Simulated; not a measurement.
Method: DFT PBE, scalar-relativistic, plane waves, PAW. Settings: cutoff 420 eV, Γ-centred meshes spaced at most about 0.3 Å⁻¹, and about 0.25 Å⁻¹ or finer for metals (2π included), Gaussian smearing. Spin is collinear in cells that carry moments; the others ran without spin or lost their moments.

All energies are static (0 K, no zero-point motion).

Question: Which of these relaxed structures of MoH₄Cl is the lowest in energy?
1.
(no moments)
```
H Mo Cl
1.0
     2.95288    0.00000    0.00000
    -1.47644    2.55727    0.00000
     0.00000    0.00000   16.84921
H Mo Cl
4 1 1
Direct
  0.00000 0.00000 0.48752
  0.33333 0.66667 0.12400
  0.33333 0.66667 0.24083
  0.00000 0.00000 0.28199
  0.00000 0.00000 0.18332
  0.33333 0.66667 0.48794
```

2.
(parallel moments up to 0.3 μB)
```
H Mo Cl
1.0
     1.68657    0.97374    6.73127
    -1.68657    0.97374    6.73127
     0.00000   -1.94748    6.73127
H Mo Cl
4 1 1
Cartesian
  0.8481 -0.4897 9.1201
  -0.8481 -0.4897 9.1201
  0.0000 0.9793 9.1201
  0.0000 0.0000 3.2487
  0.0000 0.0000 1.5758
  0.0000 0.0000 13.2513
```

3.
(no moments)
```
H Mo Cl
1.0
     2.75087    0.00000    0.00000
     0.00000    2.75087    0.00000
     0.00000    0.00000    9.49684
H Mo Cl
4 1 1
Cartesian
  1.3754 0.0000 8.2298
  0.0000 1.3754 1.2671
  1.3754 0.0000 1.2671
  0.0000 1.3754 8.2298
  0.0000 0.0000 0.0000
  1.3754 1.3754 4.7484
```

Answer: 2. The next of these, cell 1, lies 63 meV/atom higher. Forms: cell 2 R3m; cell 1 P3m1; cell 3 P4/mmm. Counting Cl or H atoms around Mo (for each partner element, those within 1.25 times its shortest distance or 1.15 times the sum of covalent radii, where it is the nearest in units of that sum or under 1.3; a plus sign parts groups by distance over the sum of covalent radii): cell 2 has Mo 10; cell 1 has Mo 1+6; cell 3 has Mo 8. All come from invented guesses. The lowest form computed isn't among them: it has space group P1 (No. 1), 11.4 Å³/atom and lies 123 meV/atom below the best shown. Even the lowest of the cells shown lies +0.14 eV/atom against the elements.

No dispersion correction is applied, so the spacing and binding between layers, chains or molecules are poorly described (R3m, P3m1, P4/mmm), and this can change margins and order among such cells. With hydrogen, zero-point motion can shift such differences by 10 meV/atom or more. A magnetic state wasn't ruled out in cells without spin, among them P3m1, P4/mmm. The magnetic state reached may not be the lowest. Cells relaxed within their symmetry can be saddle points. Some candidate types were left out of the draw beforehand, so a known form may be missing.
